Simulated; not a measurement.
# TiSe (zincblende): response to moved atoms and strain, part 3 of 3

Aim: move atoms of TiSe (zincblende) or strain its cell, and read the forces, the stress and the rise in energy. The cell was built by placing the elements on the sites of a structure type; the runs don't test whether it is the stable form.

DFT PBE, scalar-relativistic, plane waves, PAW.

**6. All atoms moved at random (σ = 0.15 Å), cell strained at random (1 %)**

Contents of input.yaml:

```yaml
crystal:
  lattice:
    - [-0.0493046066, 2.9374113181, 2.9531731015]
    - [2.8792308581, -0.0007721044, 2.9046405994]
    - [2.923001777, 2.9326497349, -0.0445430234]
  atoms:
    - { symbol: Ti, position: [-0.007212732, 0.0414201673, -0.0276993902], spin: 1.14 }
    - { symbol: Se, position: [0.257212732, 0.2085798327, 0.2776993902] }
basis:
  ecutwfc: 420
  ecutrho_ratio: 4
kpoints:
  mp_grid: { grid: [10, 10, 10] }
hamiltonian:
  xc: pbe
scf:
  occupations: { method: gaussian, width: 0.05 }
output:
  forces: true
  stress: true
  eigenvalues: true
  populations: true
magnetization:
  spin_polarized: true
```

Run with:

```
$ dft run input.yaml --threads 2 --pin off --max-ram 2662MiB --backend cpu --events-out ev --progress --plain --runs-dir out
```

Output:

```text
Warning: RAYON_NUM_THREADS=2 ignored (pool sized by the plan → 2); use --threads N
Engine: dft, aarch64-unknown-linux-gnu
Pseudopotentials: kind: paw
Pseudopotential: Ti, paw, valence charge 12, recommended cutoff 420 eV (normal), Ti.paw
Pseudopotential: Se, paw, valence charge 16, recommended cutoff 420 eV (normal), Se.paw
Functional definition: PBE
  parameter kappa = 0.804
  parameter beta = 0.06672455060314922
  exchange = pbe_x(kappa = kappa, mu = beta*pi^2/3)
  correlation = pbe_c(beta = beta)
Crystal: 2 atoms, lattice volume = 50.679 Å³
Basis set: ecut = 420 eV, 957 PW (Γ), exchange–correlation on 60×60×60 points (8 copies of the dense FFT grid, shifted against one another)
Bands: 19, of which v1, the nominal top of the filled ones, is band 14 counted from 1 (13 counted from 0)
Symmetry: 1 space group operations
Space group: P1 (ITA 1), of the structure as read, at distance tolerance 3.7e-5 Å
Magnetic group: BNS 1.1 (UNI 1), of the structure as read, at distance tolerance 3.7e-5 Å
k-points: 504 of 1000 (time reversal used)
Non-local potential: Ti, projectors of the file, l = 0: 3, l = 1: 2, l = 2: 3, l = 3: 1
Non-local potential: Se, projectors of the file, l = 0: 2, l = 1: 2, l = 2: 3, l = 3: 1
PAW form: soft (Blöchl's): semilocal exchange-correlation on the pseudo side does not see the compensation charge
PAW one-centre angular grid: Ti, 590 points (default); XC on 64 Gauss nodes
PAW one-centre angular grid: Se, 590 points (default); XC on 64 Gauss nodes
Initial density: superposition of atomic densities (chi_scale 0.1, normalization cell, long waves kept (reshape's long-wave potential 0.00 eV rms))
Starting moments: Σ|m| = 1.14 μB on 1 of 2 sites
Initial wavefunctions: pseudopotential atomic-orbital guess
Functional: x = pbe(κ = 0.804, μ = 0.2195149727645171), c = pbe(β = 0.06672455060314922)
SCF iter   1: F=—  HF=-7969.752546 eV  |F-HF|=—  |Δ(HF+E_count)|=         —  Δρ=5.38e-2 (↑5.38e-2 ↓2.03e-2)  dr2=3.24e0  dr2_m=2.38e-1  M=1.712 μB ∫|m|=1.828 μB  β_m=0.30  ethr=3.10e-3  ⟨swp⟩=6.0  Hψ=81584  notcnv=0
Mixer restart at iter 1: flushing history
preconditioner: auto → Kerker (q_TF=auto, 2.471 Å⁻¹)  [metal: Δε(μ)=0.000 eV  Ē_g=6.901 eV  σ=0.050 eV  W_gap=0.00  n_scr=14 (ndim 8)  ℏωp=16.5 eV  f_vac=0.000  D(μ)=2.72/eV (n_scr^D=26)]
spin=Collinear: Kerker preconditioning applied to the charge; magnetization (m = ρ↑ − ρ↓) channel mixes plain (no charge-response kernel on spin).
SCF iter   2: F=—  HF=-7969.911726 eV  |F-HF|=—  |Δ(HF+E_count)|=   1.59e-1  Δρ=3.03e-2 (↑3.03e-2 ↓1.57e-2)  dr2=1.41e0  dr2_m=5.88e-2  M=1.632 μB ∫|m|=1.741 μB  β_m=0.51  ethr=3.10e-3  ⟨swp⟩=2.0  Hψ=32561  notcnv=0  defer=517
SCF iter   3: F=—  HF=-7969.841976 eV  |F-HF|=—  |Δ(HF+E_count)|=   6.98e-2  Δρ=7.47e-3 (↑7.47e-3 ↓6.79e-3)  dr2=1.09e-1  dr2_m=3.50e-3  M=1.568 μB ∫|m|=1.678 μB  β_m=0.73  ethr=3.10e-3  ⟨swp⟩=3.0  Hψ=30557  notcnv=0  defer=517
SCF iter   4: F=—  HF=-7969.812299 eV  |F-HF|=—  |Δ(HF+E_count)|=         —  Δρ=3.98e-3 (↑3.98e-3 ↓1.91e-3)  dr2=1.43e-2  dr2_m=1.88e-3  M=1.543 μB ∫|m|=1.660 μB  β_m=0.73  ethr=3.91e-4  ⟨swp⟩=2.4  Hψ=33670  notcnv=0  defer=519
Mixer restart at iter 4: flushing history
SCF iter   5: F=—  HF=-7969.816862 eV  |F-HF|=—  |Δ(HF+E_count)|=   4.56e-3  Δρ=1.07e-3 (↑1.07e-3 ↓9.99e-4)  dr2=3.32e-3  dr2_m=6.22e-5  M=1.542 μB ∫|m|=1.659 μB  β_m=0.86  ethr=5.11e-5  ⟨swp⟩=2.9  Hψ=37032  notcnv=0  defer=519
SCF iter   6: F=—  HF=-7969.817736 eV  |F-HF|=—  |Δ(HF+E_count)|=   8.74e-4  Δρ=8.14e-4 (↑8.14e-4 ↓5.58e-4)  dr2=9.45e-4  dr2_m=9.87e-5  M=1.528 μB ∫|m|=1.644 μB  β_m=0.87  ethr=1.19e-5  ⟨swp⟩=2.0  Hψ=30225  notcnv=0  defer=519
SCF iter   7: F=—  HF=-7969.818165 eV  |F-HF|=—  |Δ(HF+E_count)|=   4.28e-4  Δρ=2.47e-4 (↑2.34e-4 ↓2.47e-4)  dr2=2.00e-4  dr2_m=7.68e-7  M=1.523 μB ∫|m|=1.639 μB  β_m=0.92  ethr=3.37e-6  ⟨swp⟩=2.0  Hψ=32317  notcnv=0  defer=519
SCF iter   8: F=—  HF=-7969.818256 eV  |F-HF|=—  |Δ(HF+E_count)|=   9.12e-5  Δρ=1.13e-4 (↑8.24e-5 ↓1.13e-4)  dr2=2.58e-5  dr2_m=1.76e-6  M=1.519 μB ∫|m|=1.634 μB  β_m=0.96  ethr=7.14e-7  ⟨swp⟩=2.0  Hψ=32306  notcnv=0  defer=519
SCF iter   9: F=—  HF=-7969.818279 eV  |F-HF|=—  |Δ(HF+E_count)|=   2.33e-5  Δρ=2.01e-4 (↑2.01e-4 ↓6.84e-5)  dr2=1.82e-5  dr2_m=6.80e-6  M=1.514 μB ∫|m|=1.629 μB  β_m=0.98  ethr=9.23e-8  ⟨swp⟩=2.0  Hψ=32402  notcnv=0  defer=519
SCF iter  10: F=—  HF=-7969.818284 eV  |F-HF|=—  |Δ(HF+E_count)|=   4.91e-6  Δρ=4.45e-5 (↑4.45e-5 ↓3.49e-5)  dr2=2.36e-6  dr2_m=4.52e-7  M=1.514 μB ∫|m|=1.628 μB  β_m=0.99  ethr=6.49e-8  ⟨swp⟩=2.0  Hψ=27307  notcnv=0  defer=519
SCF iter  11: F=—  HF=-7969.818286 eV  |F-HF|=—  |Δ(HF+E_count)|=   1.25e-6  Δρ=9.20e-6 (↑9.20e-6 ↓8.52e-6)  dr2=1.61e-7  dr2_m=1.58e-8  M=1.512 μB ∫|m|=1.627 μB  β_m=1.00  ethr=8.42e-9  ⟨swp⟩=2.4  Hψ=31976  notcnv=0  defer=519
SCF iter  12: F=-7969.818286 eV  HF=-7969.818286 eV  |F-HF|=3.83e-8  |Δ(HF+E_count)|=   1.46e-7  Δρ=6.48e-6 (↑6.48e-6 ↓2.98e-6)  dr2=6.17e-8  dr2_m=2.30e-9  M=1.512 μB ∫|m|=1.626 μB  ethr=3.57e-10  ⟨swp⟩=4.8  Hψ=81144  notcnv=0
SCF 1 converged in 12 iterations: F = -7969.818286 eV  dr2 = 6.17e-8
SCF converged after 12 iterations
Magnetization: 1.5120 μB (14.7560 up, 13.2440 down)
Absolute magnetization: 1.6203 μB (∫|ρ↑−ρ↓|, with the PAW one-centre terms)
Spin contamination: 0.0110 ħ² per cell (⟨S²⟩ above its minimum at these occupations)
Per-site moments (μB) at R_I (Å): [(1.0574115898569127, 0.9858576260419485), (-0.04068755517366967, 0.9858576260419485)]
Free energy (F): -7969.818286 eV
Harris-Foulkes:  -7969.818286 eV  (|F-HF|=3.83e-8)
Internal energy: -7969.814935 eV  (E = F + TS)
E sigma→0 (E₀):  -7969.816610 eV
Entropy (-TS):   -0.003351 eV (-1.675 meV/atom)
Fermi energy:    8.797846 eV
--- Per-component energies (eV) ---
  E_band       = -606.622757
  E_kinetic    = 391.478659
  E_local      = -3747.058811  (includes V_loc(G=0)·N_el)
  E_nonlocal   = -584.761190
  E_hartree    = 1753.381540
  E_xc         = -201.136772
  E_vxc        = -219.407196  (∫ρ·V_xc dr)
  E_paw        = -2960.287180  (= ΣΔE_a)
  E_vpaw       = 46.367565  (= ΣTr[D̂ρ^β])
  E_aug_tail   = -0.000468  (compensation charges beyond the density's cutoff)
  E_ewald      = -2621.430714
  E_smearing   = -0.003351  (= −TS)
  E_closure    = 0.000000  (closes the sum)
  Σ components = -7969.818286   (vs F -7969.818286, Δ=0.00e0)
--- Forces (eV/Å), atoms counted from 1 ---
  atom   1  Ti     0.22510448     0.71351142    -1.04477288
  atom   2  Se    -0.22509445    -0.71352505     1.04478832
  max |Σ_I F_I| component: 1.54e-5 eV/Å
--- Stress (GPa, compression-positive) ---
        0.453636       5.615343      -4.165808
        5.615345      -0.547153       0.624555
       -4.165808       0.624554      -0.870324
  P = ⅓ Tr σ = -0.3213 GPa (-3.213 kbar)
--- Band table (eV; the first three rows and the last of 1008) ---
  k-point 0 ↑: bands = ["-49.0206", "-39.5698", "-39.5627", "-39.5604", "-39.5498", "-39.5487", "-25.3584", "-25.3155", "-25.3100", "-5.5193", "4.5877", "4.7369", "5.3815", "8.5393", "8.5764", "9.2339", "11.0560", "11.9853", "12.1026"]
  k-point 1 ↑: bands = ["-49.0205", "-39.5699", "-39.5627", "-39.5603", "-39.5498", "-39.5487", "-25.3589", "-25.3161", "-25.3125", "-5.4685", "4.4189", "4.7864", "5.3767", "8.5019", "8.5363", "9.4915", "11.0243", "11.7406", "11.8305"]
  k-point 2 ↑: bands = ["-49.0203", "-39.5699", "-39.5627", "-39.5601", "-39.5496", "-39.5485", "-25.3603", "-25.3196", "-25.3170", "-5.3321", "4.0284", "4.9272", "5.3703", "8.4510", "8.4837", "9.8180", "10.7439", "11.2439", "11.5763"]
  k-point 503 ↓: bands = ["-47.8686", "-39.5827", "-39.5729", "-39.5690", "-39.5569", "-39.5560", "-24.2078", "-24.1832", "-24.1675", "-4.9514", "3.5623", "5.2986", "5.3475", "9.6336", "9.8188", "10.2868", "10.7525", "11.2414", "12.4945"]
--- Löwdin populations: 2 sites ---
  site symbol       q [e]    m [muB]
     0     Ti     11.3930     1.5635
     1     Se     16.4526    -0.1060
  spilling = 0.005515 (of n_electrons = 28.000000)
```

Run time: 75 s. Hardware: 2 threads of Arm Neoverse V2, shared host; peak memory 1.1 GiB.

This gives: volume 25.339 Å³/atom, pressure -0.32 GPa, no gap, spin moments in the atoms' spheres Ti 1.06 μB.

Forces on the atoms, as numbers:

| atom | x (eV/Å) | y (eV/Å) | z (eV/Å) |
| --- | --- | --- | --- |
| Ti1 | 0.225 | 0.714 | -1.045 |
| Se2 | -0.225 | -0.714 | 1.045 |

**7. Results**

The summary covers parts 1 to 3.

| change | change of free energy (meV/atom) | largest force (eV/Å) | largest change of stress (GPa) |
| --- | --- | --- | --- |
| atom 2 (Se) moved 0.05 Å along z | 3.47 | 0.282 | 1.93 |
| atom 2 (Se) moved 0.08 Å along y | 9.06 | 0.466 | 3.04 |
| strain e2 = -0.01, atoms carried along | 0.49 | 0.000 | 0.53 |
| strain e5 = -0.01, atoms carried along | 0.34 | 0.120 | 0.45 |
| all atoms moved at random (σ = 0.15 Å), cell strained at random (1 %) | 80.40 | 1.285 | 5.62 |

Moving atom 2 by 0.05 Å meets a restoring force of 0.282 eV/Å along the move, a force constant of about 5.6 eV/Å². Moving atom 2 by 0.08 Å meets a restoring force of 0.466 eV/Å along the move, a force constant of about 5.8 eV/Å². The strain e2 = -0.01 changes that stress component by +0.53 GPa (compression positive), a ratio of 53 GPa; that is a secant over a finite strain with the atoms carried along, not the elastic constant. The strain e5 = -0.01 changes that stress component by +0.45 GPa (compression positive), a ratio of 45 GPa; that is a secant over a finite strain with the atoms carried along, not the elastic constant. No change lowers the energy by more than 0.5 meV/atom; other distortions weren't tried.
